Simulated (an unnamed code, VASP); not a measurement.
# Cross-check of Al27TeN26 (Te_N) between VASP and the unnamed code, part 2 of 3

Aim: how closely do two programs agree when they are given the same cell, functional and k mesh? Of the first pair: The structure shown is the start of the unnamed-code relaxation below; VASP solves that cell, so the two are compared at the walk's first step.

VASP 6.6.1 and the unnamed code.

So far: The starting structure; the unnamed code: relaxation, r2SCAN.

## Step 3: VASP: single point, r2SCAN, start cell, pair 1

Level of this step: r2SCAN; plane waves and PAW (Al, N, Te) (VASP).

The same cell, functional and mesh now go to VASP, with its own data sets.

Lines of VASP's logs that name or quote its potential files are left out.

The input, INCAR:

```
SYSTEM = Al27TeN26
PREC = Accurate
ENCUT = 580
EDIFF = 1E-06
NELM = 120
ISMEAR = 0
SIGMA = 0.01
LREAL = Auto
ALGO = Normal
METAGGA = R2SCAN
LASPH = .TRUE.
NELECT = 216
NBANDS = 152
LORBIT = 11
LWAVE = .FALSE.
LCHARG = .FALSE.
ISIF = 2
ISYM = 0
GGA_COMPAT = .FALSE.
EFERMI = MIDGAP
LMIXTAU = .TRUE.
NCORE = 2
```

The input, POSCAR:

```
Al27TeN26
1.0
    0.0000000000      6.5541898631      6.5541898631
    6.5541898631      0.0000000000      6.5541898631
    6.5541898631      6.5541898631      0.0000000000
Al N Te
27 26 1
Direct
    0.0018451556      0.0016950226      0.0030076181
    0.0021888289      0.9935246002      0.3344070046
    0.0026168757      0.0043057190      0.6611019196
    0.9988936085      0.3295805500      0.0063718783
    0.0063548663      0.3328693623      0.3307382064
    0.0047251454      0.3355249918      0.6650985997
    0.9955246948      0.6641186922      0.0053843420
    0.0039548748      0.6628091482      0.3370042745
    0.9984891344      0.6694669504      0.6611618813
    0.3321981886      0.0056389883      0.9950123508
    0.3287225492      0.0029608541      0.3304969867
    0.3360636549      0.0045930925      0.6641943689
    0.3327084728      0.3306807623      0.9968742895
    0.3306185120      0.3396859942      0.3301264604
    0.3395452446      0.3332269961      0.6629214427
    0.3377396057      0.6633397248      0.9957771287
    0.3297097040      0.6715975722      0.3358338782
    0.3294983888      0.6730133078      0.6652442317
    0.6601032455      0.0028932638      0.0019161789
    0.6711190997      0.9999511763      0.3349179755
    0.6626277375      0.0045155848      0.6631586956
    0.6634797879      0.3388852850      0.0015024740
    0.6649970616      0.3287011889      0.3338293589
    0.6667265660      0.3369631558      0.6691927746
    0.6645877051      0.6716949145      0.9950437811
    0.6674004860      0.6708668183      0.3271350914
    0.6631046843      0.6704944611      0.6704595216
    0.0815640089      0.0823775343      0.0897178770
    0.0807465928      0.0785788192      0.4193487765
    0.0845292876      0.0872757750      0.7511739975
    0.0852372317      0.4219688562      0.0792323706
    0.0866013973      0.4194478734      0.4169195670
    0.0888435508      0.4115948052      0.7487772864
    0.0836650313      0.7436802415      0.0866586888
    0.0877978075      0.7529779581      0.4120227757
    0.0810489948      0.7469582973      0.7565063881
    0.4147487419      0.0877663009      0.0860573178
    0.4209466094      0.0783195194      0.4143436575
    0.4207453641      0.0814645305      0.7446744910
    0.4212833405      0.4125272622      0.0862280483
    0.4113115513      0.4217976680      0.7488538023
    0.4134742137      0.7556737909      0.0795693306
    0.4137416762      0.7462616436      0.4225932660
    0.4200009547      0.7516907662      0.7514620575
    0.7437939092      0.0844555180      0.0875333965
    0.7555743888      0.0810443413      0.4121528452
    0.7475209907      0.0795874869      0.7500590619
    0.7442652108      0.4210879693      0.0824250611
    0.7502328438      0.4103658204      0.4195764171
    0.7481371615      0.4205232161      0.7533544348
    0.7479527756      0.7477738061      0.0810024597
    0.7465651899      0.7505675152      0.4135196045
    0.7541681891      0.7477841812      0.7531473154
    0.4131861537      0.4230384774      0.4160281525
```

The input, KPOINTS:

```
Points of the shifted mesh
1
Reciprocal
 0.2500000000  0.2500000000  0.2500000000 1
```

PAW data sets: Al, N and Te (PBE family, release 64).

On the command line:

```sh
$ mpirun -np 8 vasp_std
```

Numbers of over 12 decimals in the logs are rounded to 6 here.

The program printed:

```text
[banner, memory and clock lines left out]
running    8 mpi-ranks, on    1 nodes
[...]
|                                                                             |
|               ----> ADVICE to this user running VASP <----                  |
|                                                                             |
|     You enforced a specific xc type in the INCAR file but a different       |
|     [... a line on the potential file left out ...]
|     I HOPE YOU KNOW WHAT YOU ARE DOING!                                     |
|                                                                             |

 LDA part: xc-table for (None), standard interpolation
 POSCAR, INCAR and KPOINTS ok, starting setup
[...]
entering main loop
       N       E                     dE             d eps       ncg     rms          rms(c)
DAV:   1     0.844452368548E+03    0.84445E+03   -0.11004E+05   304   0.145E+03
DAV:   2    -0.520117315178E+03   -0.13646E+04   -0.13009E+04   376   0.287E+02
DAV:   3    -0.627607790300E+03   -0.10749E+03   -0.10658E+03   368   0.880E+01
DAV:   4    -0.629183616745E+03   -0.15758E+01   -0.15726E+01   352   0.112E+01
DAV:   5    -0.629210719705E+03   -0.27103E-01   -0.27089E-01   376   0.140E+00BRMIX: very serious problems
 the old and the new charge density differ
 old charge density:   217.00000 new  216.00000
    0.480E+01
DAV:   6    -0.529807378800E+03    0.99403E+02   -0.21440E+02   352   0.328E+01    0.268E+01
DAV:   7    -0.509900718509E+03    0.19907E+02   -0.12468E+01   352   0.103E+01    0.147E+01
DAV:   8    -0.517462380007E+03   -0.75617E+01   -0.89560E+00   328   0.885E+00    0.601E+00
DAV:   9    -0.510246455866E+03    0.72159E+01   -0.51301E+00   320   0.794E+00    0.279E+00
[...]
DAV:  18    -0.513507091178E+03   -0.21984E-04   -0.15239E-05   360   0.143E-02    0.111E-02
DAV:  19    -0.513507145761E+03   -0.54583E-04   -0.13498E-05   336   0.152E-02    0.587E-03
DAV:  20    -0.513507146561E+03   -0.80025E-06   -0.43015E-06   336   0.759E-03
   1 F= -.51350715E+03 E0= -.51350715E+03  d E =0.000000E+00
```

Hardware: 8 MPI ranks of AMD EPYC 7R43 (Zen 3), shared host.

From OUTCAR (step 3):

```text
  Total       49.0275589     49.7825518     45.7787200     -0.8098869     -4.8693513     -3.4567259
  in kB      139.4966578    141.6448169    130.2528332     -2.3043471    -13.8546206     -9.8353197
  external PRESSURE =     137.1314360 kB  Pullay stress =       0.0000000 kB

 POSITION                                       TOTAL-FORCE (eV/Angst)
 -----------------------------------------------------------------------------------
      0.03082      0.03181      0.02320        -0.638715     -0.761791     -1.180796
      8.70352      2.20611      6.52609         0.848009     -0.396194      0.711024
      4.36121      4.35014      0.04537         0.754449      0.914349     -1.577283
      2.20190      6.58870      8.70707         0.117027     -0.869589      0.570708
      4.34941      2.20937      2.22334         0.162678     -0.593487     -0.842389
      6.55828      4.39015      2.23006         0.406342     -0.284302     -1.414744
      4.38805      6.56015     10.87762         0.087861     -0.628921      1.000333
      6.55297      2.23471      4.37010         0.190348     -2.033565     -0.032827
      8.72119     10.87767     10.93210         0.842795      1.526464     -0.115673
      6.55846      8.69879      2.21425         0.071941      0.542691     -0.419680
      2.18555      4.32065      2.17392         0.062301      1.060757     -0.108424
      4.38336      6.55588      2.23273        -0.823927     -0.496492     -1.397544
      8.70105      8.71434      4.34798         0.955754      0.072940      0.804698
      4.39008      4.33065      4.39330       -13.217589    -11.228189    -12.437653
[...]
-----------------------------------------------------------------------------------
    total drift:                                0.026643      0.002361      0.002022

  FREE ENERGIE OF THE ION-ELECTRON SYSTEM (eV)
  ---------------------------------------------------
  free  energy   TOTEN  =      -513.5071465611 eV

  energy  without entropy=     -513.5071465611  energy(sigma->0) =     -513.50714656

[... 2 further parts left out ...]
[key lines of the parts left out:]
E-fermi :   8.2814
```

The cell is charged against a uniform background.

The run ends at a pressure of 13.71 GPa, with forces up to 24 eV/Å.

## Step 4: Differences

Known differences besides the potentials themselves: VASP keeps PBE cores, the unnamed code makes them for the functional; fixed occupations in the unnamed code, narrow Gaussian smearing in VASP; the cutoff is 500 eV in the unnamed code and 580 eV in VASP (PREC = Accurate, projectors in real space). Total energies have different zeros and are not compared.

Forces on 7 of the 54 atoms, those with the largest forces and the largest differences (eV/Å; atoms numbered as in POSCAR):

| atom | unnamed code x, y, z | VASP x, y, z |
| --- | --- | --- |
| Al3 | 0.754, 0.914, -1.573 | 0.754, 0.914, -1.577 |
| Al8 | 0.185, -2.036, -0.033 | 0.190, -2.034, -0.033 |
| Al14 | -13.316, -11.343, -12.538 | -13.218, -11.228, -12.438 |
| Al15 | 13.609, 14.027, -14.140 | 13.488, 13.898, -14.027 |
| Al17 | 12.387, -13.193, 13.891 | 12.225, -13.059, 13.762 |
| Al23 | -12.624, 12.473, 12.553 | -12.517, 12.368, 12.471 |
| Te54 | -1.725, -0.996, 1.095 | -1.666, -0.995, 1.092 |

The forces differ by 33 meV/Å r.m.s., which is 0.9 % of the r.m.s. force of 3.587 eV/Å (both taken over all components). The cell carries a charge of +1 e against a uniform background, so its pressure also hangs on how the neutralising background is counted, and in a defect's cell a gap may be the spacing between its levels.

## Step 5: unnamed code: relaxation, r2SCAN

This run makes the geometry at which the two programs are then compared.

The structure compared here is the end of the unnamed-code relaxation.

This is the run of step 2 again, met here at its other cell.

## Step 6: VASP: single point, r2SCAN, relaxed atoms in a fixed cell, pair 2

The same cell, functional and mesh now go to VASP, with its own data sets.

INCAR is that of step 3.

The input, POSCAR:

```
Al27TeN26
1.0
    0.0000000000      6.5541898500      6.5541898500
    6.5541898500      0.0000000000      6.5541898500
    6.5541898500      6.5541898500      0.0000000000
Al N Te
27 26 1
Direct
    0.9995457536      0.0003986080      0.9995005010
    0.9991979474      0.0000868900      0.3335529007
    0.9995716777      0.0004293675      0.6670371570
    0.9992015024      0.3344795806      0.9991562498
    0.9992068352      0.3344775830      0.3335541829
    0.9983476576      0.3333663001      0.6674101801
    0.9995690342      0.6679455910      0.9995237818
    0.9983377517      0.6683216820      0.3324649480
    0.9983228732      0.6683453163      0.6674268401
    0.3335981532      0.0000868900      0.9991526949
    0.3335918637      0.0001036832      0.3335466112
    0.3325126129      0.9991968786      0.6674095125
    0.3335994354      0.3344775830      0.9991615827
    0.3134965471      0.3143797055      0.3134512946
    0.3138981007      0.3147509997      0.7243009038
    0.3325102005      0.6683216820      0.9982924992
    0.3138793225      0.7252419101      0.3138340700
    0.3324872940      0.6683950833      0.6674682945
    0.6670824096      0.0004293675      0.9995264252
    0.6674547650      0.9991968786      0.3324673604
    0.6674827036      0.9991700380      0.6674374511
    0.6674554326      0.3333663001      0.9983024052
    0.7243461562      0.3147509997      0.3138528482
    0.6675254954      0.3333483638      0.6674802429
    0.6674720926      0.6683453163      0.9982776207
    0.6675135470      0.6683950833      0.3324420415
    0.6664685404      0.6673190923      0.6664232879
    0.0836266352      0.0844967297      0.0835813827
    0.0837815992      0.0846719410      0.4154087260
    0.0835550804      0.0844071657      0.7497253804
    0.0837916051      0.4163281258      0.0837463526
    0.0756292999      0.4178844847      0.4169701939
    0.0757509408      0.4178859278      0.7568821614
    0.0835508231      0.7506297104      0.0835055706
    0.0757342648      0.7578109700      0.4169730329
    0.0835363859      0.7506319966      0.7497235571
    0.4154539785      0.0846719410      0.0837363467
    0.4170080074      0.0765079915      0.4169627550
    0.4170301266      0.0766084410      0.7568759417
    0.4170154464      0.4178844847      0.0755840474
    0.4171242623      0.4179983907      0.7566919846
    0.4170182854      0.7578109700      0.0756890123
    0.4171127432      0.7576338867      0.4170674906
    0.4170844268      0.7507181104      0.7498092331
    0.7497706328      0.0844071657      0.0835098279
    0.7569211942      0.0766084410      0.4169848742
    0.7497711896      0.0843921500      0.7497259371
    0.7569274138      0.4178859278      0.0757056883
    0.7567372372      0.4179983907      0.4170790098
    0.7498635335      0.4179362180      0.7498182810
    0.7497688096      0.7506319966      0.0834911334
    0.7498544856      0.7507181104      0.4170391742
    0.7498621779      0.7507015354      0.7498169254
    0.4163046275      0.4172005494      0.4162593750
```

KPOINTS is that of step 3.

On the command line:

```sh
$ mpirun -np 8 vasp_std
```

The program printed:

```text
[banner, memory and clock lines left out]
running    8 mpi-ranks, on    1 nodes
[...]
[... a notice as in an earlier step ...]

 LDA part: xc-table for (None), standard interpolation
 POSCAR, INCAR and KPOINTS ok, starting setup
[...]
entering main loop
       N       E                     dE             d eps       ncg     rms          rms(c)
DAV:   1     0.824674255529E+03    0.82467E+03   -0.11011E+05   304   0.145E+03
DAV:   2    -0.535157535257E+03   -0.13598E+04   -0.12914E+04   376   0.288E+02
DAV:   3    -0.645626775206E+03   -0.11047E+03   -0.10954E+03   368   0.891E+01
DAV:   4    -0.647272206363E+03   -0.16454E+01   -0.16418E+01   352   0.114E+01
DAV:   5    -0.647299765375E+03   -0.27559E-01   -0.27540E-01   392   0.141E+00BRMIX: very serious problems
 the old and the new charge density differ
 old charge density:   217.00000 new  216.00000
    0.472E+01
DAV:   6    -0.547357963388E+03    0.99942E+02   -0.21651E+02   352   0.328E+01    0.231E+01
DAV:   7    -0.527533538996E+03    0.19824E+02   -0.11687E+01   352   0.101E+01    0.127E+01
DAV:   8    -0.544542571581E+03   -0.17009E+02   -0.13675E+01   328   0.103E+01    0.648E+00
DAV:   9    -0.526663903256E+03    0.17879E+02   -0.10061E+01   320   0.973E+00    0.199E+00
[...]
DAV:  22    -0.531302539915E+03   -0.50038E-05   -0.31364E-06   288   0.670E-03    0.891E-03
DAV:  23    -0.531302538694E+03    0.12209E-05   -0.30531E-07   200   0.224E-03    0.858E-03
DAV:  24    -0.531302538780E+03   -0.85744E-07   -0.11146E-06   176   0.299E-03
   1 F= -.53130254E+03 E0= -.53130254E+03  d E =0.000000E+00
```

Parts of OUTCAR (step 6):

```text
  Total       22.6684709     22.6704330     22.6679006     -2.9458282     -2.9459850     -2.9459249
  in kB       64.4979277     64.5035103     64.4963050     -8.3816775     -8.3821238     -8.3819528
  external PRESSURE =      64.4992477 kB  Pullay stress =       0.0000000 kB

 POSITION                                       TOTAL-FORCE (eV/Angst)
 -----------------------------------------------------------------------------------
      6.55353     13.10213      6.55383         0.000134      0.004921     -0.000289
      2.18674      8.73510      6.54950        -0.004090     -0.004138      0.000296
      4.37470     10.92327      6.55420         0.004134      0.006075      0.000688
      8.74090     13.09762      8.74120        -0.003803      0.001127     -0.003428
      4.37841      8.73517      8.74122        -0.002601     -0.002622      0.001326
      6.55928     10.91769      8.72831         0.002504      0.006019     -0.005362
     10.92891     13.10243     10.92921         0.005714      0.001570      0.005524
      6.55935      8.72233     10.92360         0.001118     -0.004562      0.005560
      8.75490     10.91764     10.92366         0.002355      0.001336     -0.001690
      6.54921      8.73510      2.18704         0.000205     -0.004348     -0.003911
      2.18681      4.37255      2.18710        -0.001216     -0.006268     -0.001119
     10.92325      6.55368      8.72828         0.006260      0.001726     -0.005871
      8.74092      8.73517      4.37870         0.001552     -0.002526     -0.002824
      4.11492      4.10914      4.11522        -0.003466     -0.003576     -0.003491
[...]
-----------------------------------------------------------------------------------
    total drift:                                0.000373      0.019014     -0.000549

  FREE ENERGIE OF THE ION-ELECTRON SYSTEM (eV)
  ---------------------------------------------------
  free  energy   TOTEN  =      -531.3025387800 eV

  energy  without entropy=     -531.3025387800  energy(sigma->0) =     -531.30253878

[... 2 further parts left out ...]
[key lines of the parts left out:]
E-fermi :   8.7978
```

The run ends at a pressure of 6.45 GPa, with forces up to 0.010 eV/Å.

## Step 7: Side by side

Compared:

| quantity | unnamed code | VASP | difference |
| --- | --- | --- | --- |
| gap on the k mesh (eV) | 3.591 | 3.575 | +0.017 |

The largest component of a force difference here is 11 meV/Å. A gap on the mesh is an upper bound, since the band edges may lie between its points. The cell carries a charge of +1 e against a uniform background, so its pressure also hangs on how the neutralising background is counted, and in a defect's cell a gap may be the spacing between its levels.

## Step 8: unnamed code: single point, r2SCAN, pair 3

A single point takes one fixed geometry, so differences don't come from the geometry; what else differs is listed under the comparison.

The cell is taken from a series of runs on this material, whose earlier steps may have relaxed, scaled, displaced or heated it; both programs get it as it stands.

The input, input.yaml:

```yaml
crystal:
  checkpoint: "../qp1.relax.run"
  host: checkpoint
total_charge: 1
basis:
  ecutwfc: 500
  xc_grid: 2
hamiltonian:
  xc: r2scan
  pseudopotentials: { kind: paw, paw: { folder: soft_1 } }
kpoints:
  mp_grid: { grid: [2, 2, 2], shift: [0.5, 0.5, 0.5] }
scf:
  occupations: { method: fermi_dirac, width: 0.01 }
  max_iter: 100
output:
  forces: true
  eigenvalues: true
  charged_corrections:
    epsilon: 4.64
    static_epsilon: 8.51
    defect_position: [0.416667, 0.416667, 0.416667]
  eigenstates: { localisation: true }
  populations: true
  band_densities: [{ bands: [v1, v1] }, { bands: [c1, c1] }]
  write_density: true
  write_potential: true
  volumetric_format: npy
checkpoint:
  read: "../qp1.relax.run"
  write: "../qp1.point.run"
  compress: false
  write_wavefunctions: false
  write_every: 100000
```

On the command line:

```sh
$ dft run input.yaml --threads 4 --pin off --max-ram 7536MiB --backend cpu --events-out ev --progress --plain --runs-dir out
```

The program printed:

```text
Warning: at least one further symmetry operation maps every atom of the structure, as the run holds it, onto an atom to within 2.25e-5 (fractional), and is not used: no operation is sought that the atoms, as the run holds them, miss by more than 2.00e-5, twice crystal.symmetry.tolerance (1.0e-5). The run uses 1 unitary operations. The run imposes no operation that its atoms and lattice do not hold. Figures that only  [...]
[...]
0     Al      1.8760
     1      N      6.0233
     2     Al      1.9045
     3      N      6.0230
     4     Al      1.8761
     5      N      6.0402
     6     Al      1.9045
     7      N      6.0230
[...]
50     Al      1.8614
    51      N      6.0437
    52     Al      1.8748
    53      N      6.0438
  spilling = 0.007836 (of n_electrons = 226.000000)
--- Band densities, each state counted as filled ---
  window                                       electrons  max residual (eV)  cut levels
  bands: [v1, v1]                               2.000000             1.5e-9           1
  bands: [c1, c1]                               2.000000             2.3e-4           0
```

Wall time 52 s (4 threads of Intel Xeon Platinum 8259CL at 2.50GHz (Skylake/Cascade Lake), shared host); peak memory 2.6 GiB.

(Continued in part 3 of 3.)

[Lines on the potential files, build, host, timing and source positions are cut from VASP's logs without a mark.]

[Logs are printed without paths, hosts, clocks, repeated set-up lines and the standing remarks that a program may print on its own settings, such as how far it seeks lower states.]

[Hosts, paths, dates, database ids (printed as entryN), source tags and the programs' standing remarks are cut or masked in the printed files.]

[VASP runs that did not converge can be left out without a line of their own.]
